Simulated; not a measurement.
# From a trial cell to the properties of PtSb in the zincblende structure

The computed numbers are results of PBE, scalar-relativistic (no spin polarisation) in a plane-wave PAW code at 420 eV, Γ-centred 12×12×12 mesh, 0.05 eV Gaussian smearing. The datasets are the program's generated set soft_2.

The start was a prototype's sites filled with these elements. The Crystallography Open Database lists the compound in space group P63/mmc, so this is a trial structure.

Starting cell:

```yaml
crystal:
  lattice:
    - [0.00000, 2.71848, 2.71848]
    - [2.71848, 0.00000, 2.71848]
    - [2.71848, 2.71848, 0.00000]
  atoms:
    - { symbol: Pt, position: [0.00000, 0.00000, 0.00000] }
    - { symbol: Sb, position: [0.25000, 0.25000, 0.25000] }
```

The first steps of the search for zero pressure:

```csv
run,level,k-mesh,kind,V (Å³/atom),P (GPa),gap on the mesh (eV)
1,PBE,12×12×12,fixed cell,20.09,56.3,metal
2,PBE,12×12×12,fixed cell,22.50,26.5,metal
```

At which volume does PBE reach zero pressure?

About 27.1 Å³/atom, about 35 % over the start.

The steps that followed:

```csv
run,level,k-mesh,kind,V (Å³/atom),P (GPa),E − E(final) (meV/atom),gap on the mesh (eV)
3,PBE,12×12×12,fixed cell,25.20,7.9,45.3,metal
4,PBE,12×12×12,fixed cell,27.14,0.1,0.0,metal
```

Cell and atoms are those of this level's equilibrium.

The final structure (symmetry read at 0.01 Å). Symmetry: F-43m, No. 216, cubic system. Conventional cell: a = 6.011 Å, b = 6.011 Å, c = 6.011 Å, α = 90.00°, β = 90.00°, γ = 90.00°. Pt (site symmetry -43m) is surrounded by 4 Sb at 2.60 Å. Sb (site symmetry -43m) is surrounded by 4 Pt at 2.60 Å. (Shells end 15 % past the nearest neighbour.)

- At the final geometry the gap, band path included, is zero (metallic).
- The equation of state gives B0 = 87 GPa and B0′ = 5.0.
- Against the elements' standard states, run alike and uncorrected, the formation energy is -0.13 eV/atom.

**Reading the result.**

With 33 valence electrons in the calculation's cell and no magnetic order, the bands, two electrons each, can't all be full or empty: band theory demands a metal. (Only strong correlation, outside this picture, could make a Mott insulator of it.)

Scalar-relativistic only: spin–orbit splittings of the heavy atoms' levels are missing. Spin polarisation wasn't tried.

Time and hardware: 12 of the runs behind this (PBE single point; inputs of 2 atoms) took 3.1 to 31 s of wall time each (median 3.8 s), on 2 threads of Arm Neoverse V1. Launch command: `dft run input.yaml --threads 2 --pin off --max-ram 2662MiB --backend cpu --events-out ev --progress --plain --runs-dir out`. The hosts were shared with other jobs. The program was a development build.
